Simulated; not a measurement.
These are results of DFT PBE, scalar-relativistic, plane waves, PAW, not measurements. Settings: cutoff 420 eV, Γ-centred meshes spaced at most about 0.3 Å⁻¹, and about 0.25 Å⁻¹ or finer for metals (2π included), Gaussian smearing. Spin is collinear in cells that carry moments; the others ran without spin or lost their moments.

Each guess is relaxed in cell and atoms at zero pressure, on a coarse mesh first where it starts far from rest and then on a converged one. The steps can't lower the symmetry of the start, but it can rise. Energies are static (0 K, no zero-point motion).

Two unrelaxed guesses for Sc₂AlN₃:

A.

```cif
data_structure
_symmetry_space_group_name_H-M 'Immm'
_symmetry_Int_Tables_number 71
_cell_length_a 3.4001
_cell_length_b 4.8084
_cell_length_c 10.2002
_cell_angle_alpha 90.000
_cell_angle_beta 90.000
_cell_angle_gamma 90.000
_cell_volume 166.76
loop_
_atom_site_label
_atom_site_type_symbol
_atom_site_symmetry_multiplicity
_atom_site_Wyckoff_symbol
_atom_site_fract_x
_atom_site_fract_y
_atom_site_fract_z
_atom_site_occupancy
Sc1 Sc 4 i 0.50000 0.50000 0.66667 1
Al1 Al 2 c 0.50000 0.50000 0.00000 1
N1 N 2 b 0.50000 0.00000 0.00000 1
N2 N 4 j 0.50000 0.00000 0.66667 1
```

B.

```cif
data_structure
_symmetry_space_group_name_H-M 'Cmmm'
_symmetry_Int_Tables_number 65
_cell_length_a 4.8528
_cell_length_b 8.0530
_cell_length_c 3.8798
_cell_angle_alpha 90.000
_cell_angle_beta 90.000
_cell_angle_gamma 90.000
_cell_volume 151.62
loop_
_atom_site_label
_atom_site_type_symbol
_atom_site_symmetry_multiplicity
_atom_site_Wyckoff_symbol
_atom_site_fract_x
_atom_site_fract_y
_atom_site_fract_z
_atom_site_occupancy
Sc1 Sc 4 f 0.25000 0.25000 0.50000 1
Al1 Al 2 b 0.50000 0.00000 0.00000 1
N1 N 4 i 0.50000 0.33341 0.00000 1
N2 N 2 d 0.00000 0.00000 0.50000 1
```

Question: Do they relax into the same structure? If not, which is lower?

Answer: No. A ends lower, by 0.93 eV/atom. A: Immm at 13.9 Å³/atom → Immm at 10.6 Å³/atom; B: Cmmm at 12.6 Å³/atom → Cmmm at 13.4 Å³/atom. Counting N atoms around Al and Sc (those within 1.25 times the shortest such distance or 1.15 times the sum of covalent radii; a plus sign parts nearer from farther groups), the end of A has Sc 6, Al 6 and the end of B has Sc 4+2, Al 2. End of A. Conventional cell: a = 3.082 Å, b = 4.459 Å, c = 9.227 Å. Sc is surrounded by 6 N at 2.17–2.25 Å, 7 Sc at 3.07–3.12 Å and 5 Al at 3.08–3.11 Å; Al is surrounded by 6 N at 2.11–2.23 Å, 10 Sc at 3.08–3.11 Å and 2 Al at 3.08 Å; N on a site of symmetry mmm is surrounded by 4 Sc at 2.17 Å and 2 Al at 2.23 Å; 1 more site not described. End of B. Conventional cell: a = 5.658 Å, b = 8.787 Å, c = 3.236 Å. Sc has 4 N at 2.19 Å, 2 N at 2.61 Å, 2 Sc at 2.83 Å and 4 Al at 3.07 Å; around Al lie 2 N at 1.76 Å and 8 Sc at 3.07 Å; N on a site of symmetry m2m has 1 Al at 1.76 Å and 4 Sc at 2.19 Å; 1 more site not described.

Cells without such a test can be saddle points. Shaken at random and relaxed again, the end of A came back. Neither end is the lowest form computed: that has Sc and Al ordered on rock salt sites, space group P-3m1 (No. 164) and lies 36 meV/atom below the better end. The magnetic state reached may not be the lowest. Some structure types and database cells were kept out of the candidates from the start, so a known form may be missing.
